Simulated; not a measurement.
# Charge transition levels of a C vacancy next to O started in the widest void in diamond

Supercell of 64 atoms (a = 7.108 Å, b = 7.108 Å, c = 7.108 Å, α = 90.00°, β = 90.00°, γ = 90.00°), the single k point (¼, ¼, ¼) without its symmetry partners, the program with PAW and plane waves, without spin–orbit coupling. Each charge state was relaxed with PBEsol; where several starts ran, each row takes the lowest. The valence top and gap of the host come from its small cell on a dense mesh, with the band extrema sought between the mesh points, lined up by the mean potential. Energies hold the monopole and alignment terms (assumed dielectric constant 5.7) and put the Fermi level at the host's valence top.

PBEsol (host gap 4.03 eV):

| charge | energy less that of q = 0 (eV) | moment (μB) | nearest atoms to the placed atom or the middle of the vacant sites (Å) |
| --- | --- | --- | --- |
| 0 | 0.000 | 0 (no spin) | C 1.47, C 1.49, C 1.94, C 1.94 |
| −1 | 3.282 | 1.0 | C 1.40, C 1.40, C 2.03, C 2.06 |

(1) Where do the PBEsol transition levels lie? A level (q/q′) is [E(q′) − E(q)]/(q − q′).

Each state relaxed from few starts and may have missed a lower structure; the structure can change with the charge, also beyond the atoms listed.

Results:

(1) Among the charges computed, from the valence top: (0/−1) at 3.28 eV.

The acceptor level lies high in the PBEsol gap, so the negative state is favoured over the neutral one only when the Fermi level is well above midgap. The centre would thus act as a deep electron trap rather than a source of holes. In both charge states oxygen has two contacts near the length of a C–O single bond and two far longer ones, which suggests that it has moved into the vacancy and sits off-centre, as its preference for two bonds and lone pairs would favour. On electron capture the short contacts contract and the long ones stretch. The added electron therefore probably enters a state centred on the more distant carbons and antibonding towards oxygen. The host gap is well below the measured one, as expected of a semilocal functional, which leaves the depth below the conduction band uncertain. A spin-polarised neutral state, if lower in energy, would move the acceptor level up.

Run times: 4 of the runs behind this (inputs of 2 to 64 atoms) took 2 to 97 s of wall time each, on one NVIDIA GB300 or H100 GPU, with 2 to 8 threads of AMD EPYC 7R13 or Arm Neoverse V2. Of these: PBEsol single point (2 runs, 2 atoms), 2 to 2.8 s each on one NVIDIA GB300 GPU, with 8 threads; PBEsol relaxation (64 atoms), 97 s on one NVIDIA H100 GPU, with 2 threads. Launch command of the longest: `dft run in.yaml --threads 2 --pin off --max-ram 20900MiB --runs-dir r --events-out ev --progress --plain --backend cuda --devices 0, --max-vram 18GiB`. The times give a sense of scale, and aren't a controlled comparison. The machines were shared, and the program was a development build.
